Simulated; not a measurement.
## Polymorphs of HfAl3N

Computed with DFT PBE, scalar-relativistic, plane waves, PAW. All cells share a 420 eV cutoff and Γ-centred k meshes spaced at most about 0.3 Å⁻¹ (about 0.25 or finer for metals, 2π included). No spin polarisation.

Energies over the elements count from the elements' standard structures at the same level (N₂ as a molecule), with no fitted energy shifts.

All energies are static (0 K, no zero-point motion). Only the structures computed here compete, so a lower one can exist. These runs have no spin–orbit coupling, which can matter for Hf.

Invented guesses were relaxed alike, and ends that match in structure were merged. ΔE counts from the first row. Coordination counts Al or Hf atoms around N (for each partner element, those within 1.25 times its shortest distance or 1.15 times the sum of covalent radii, where it is the nearest in units of that sum or under 1.3; the shortest distance is added where it is long for a bond). The ends were matched against large subsets of the Crystallography Open Database and the Materials Project, so a missing match doesn't prove that a structure is unreported.

```csv
#,reached from,type and space group,atoms,Å³/atom,coordination,ΔE (meV/atom),gap on mesh (eV),in databases
1,GdBPd3 type (Pm-3m),"antiperovskite, Pm-3m (No. 221)",5,14.7,N 6,0,0.00,no match
2,random cell,P6/mmm (No. 191),5,18.9,N 2,289,0.00,no match
3,random cell,P6/mmm (No. 191),5,23.2,N 2,351,0.00,no match
4,Ba3SnO type (Pm-3m),"antiperovskite, Pm-3m (No. 221)",5,29.2,N 8 from 4.6 Å,2144,0.00,no match
```

The lowest: Space group Pm-3m (No. 221), cubic, a = 4.188 Å. Around Hf lie 12 Al at 2.96 Å; Al has 2 N at 2.09 Å, 4 Hf at 2.96 Å and 8 Al at 2.96 Å; N has 6 Al at 2.09 Å. Its energy over the elements is +0.05 eV/atom. The separate elements lie lower, so it is unstable against them. An observed structure of this formula, if there is one, may be missing.

```cif
data_structure
_symmetry_space_group_name_H-M 'P 1'
_symmetry_Int_Tables_number 1
_cell_length_a 4.1875
_cell_length_b 4.1875
_cell_length_c 4.1875
_cell_angle_alpha 90.000
_cell_angle_beta 90.000
_cell_angle_gamma 90.000
_cell_volume 73.43
loop_
_atom_site_label
_atom_site_type_symbol
_atom_site_fract_x
_atom_site_fract_y
_atom_site_fract_z
_atom_site_occupancy
Hf1 Hf 0.00000 0.00000 0.00000 1
Al1 Al 0.00000 0.50000 0.50000 1
Al2 Al 0.50000 0.00000 0.50000 1
Al3 Al 0.50000 0.50000 0.00000 1
N1 N 0.50000 0.50000 0.50000 1
```

The second: Space group P6/mmm (No. 191), hexagonal, a = 5.132 Å, c = 4.145 Å. Hf is surrounded by 2 N at 2.07 Å; around Al lie 2 N at 2.57 Å and 4 Al at 2.57 Å; N is surrounded by 2 Hf at 2.07 Å and 6 Al at 2.57 Å. Counting Al or Hf atoms around N, the first has N 6 and the second has N 2. Cells relaxed within their symmetry can be saddle points.

Space group P6/mmm (No. 191). a = 5.132 Å, b = 5.132 Å, c = 4.145 Å, α = 90.00°, β = 90.00°, γ = 120.00°
```csv
atom,site,symmetry,x,y,z
Hf,1b,6/mmm,0.0000,0.0000,0.5000
Al,3f,mmm,0.5000,0.0000,0.0000
N,1a,6/mmm,0.0000,0.0000,0.0000
```

Some structure types and database cells were kept out of the candidates from the start, so a known form may be missing.
